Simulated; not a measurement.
A generator proposed this cell of YbHf.

```cif
data_structure
_symmetry_space_group_name_H-M 'P6mm'
_symmetry_Int_Tables_number 183
_cell_length_a 3.0306
_cell_length_b 3.0306
_cell_length_c 6.3324
_cell_angle_alpha 90.000
_cell_angle_beta 90.000
_cell_angle_gamma 120.000
_cell_volume 50.37
loop_
_atom_site_label
_atom_site_type_symbol
_atom_site_symmetry_multiplicity
_atom_site_Wyckoff_symbol
_atom_site_fract_x
_atom_site_fract_y
_atom_site_fract_z
_atom_site_occupancy
Yb1 Yb 1 a 0.00000 0.00000 0.57855 1
Hf1 Hf 1 a 0.00000 0.00000 0.15236 1
```

All numbers below come from an electronic-structure code, DFT PBE, scalar-relativistic, plane waves, PAW. Cutoff 420 eV; k points 6×6×4 on the computed 2-atom cell (Γ-centred); Gaussian smearing, width 0.10 eV; no spin polarisation.

Energies over the elements count from the elements' standard structures at the same level, with no fitted energy shifts.

Question: How far from equilibrium is it?

Answer: The pressure is 7.1 GPa (the mean over three directions, positive in compression), the largest force is 1.93 eV/Å, and the energy is +0.94 eV/atom against the elements. The shortest distance is 2.70 Å.

Question: How much does it gain on relaxing, and where does it end?

Answer: Relaxing gains about 0.29 eV/atom (the start's value is from the coarse mesh, so the gain is rough) in 9 ionic steps and ends at +0.65 eV/atom on the finer mesh. The symmetry goes from P6mm (No. 183) to P6/mmm (No. 191). The volume per atom grows by 6.9 %, from 25.2 to 26.9 Å³. The shortest distance goes from 2.70 Å (Yb–Hf) to 3.14 Å (Yb–Hf). Conventional cell: a = 3.145 Å, c = 6.284 Å. Around Yb lie 2 Hf at 3.14 Å and 6 Yb at 3.14 Å; Hf has 2 Yb at 3.14 Å and 6 Hf at 3.14 Å.

The last run used a 24×24×10 mesh (in the run's order of axes) for its 2-atom cell and Gaussian smearing of 0.10 eV. Spin–orbit coupling, which can matter for Hf, is left out. The 4f shell of Yb is treated without a Hubbard U. Trial moments died out on the coarse mesh, so the last step has no spin; another magnetic start might hold. The relaxation can't lower the symmetry of the start. Symmetry constrained the relaxation, so the result can be a saddle point. Another cell of YbHf relaxed alike, in P4/mmm, lies 0.38 eV/atom lower, so this cell isn't the stable form at this level.

Wall-clock times with 2 atoms in the input, where recorded: PBE single point (2 runs), 3.4 to 9.2 s each; PBE cell relaxation (3 runs), 22 s to 2.5 min each. They ran on one thread of Arm Neoverse V2. Launch command: `dft run input.yaml --threads 1 --pin off --max-ram 2560MiB --backend cpu --events-out ev --progress --plain --runs-dir out`. The times give a sense of scale, and aren't a controlled comparison. The hosts were shared, so the times are rough. The program was a development build.
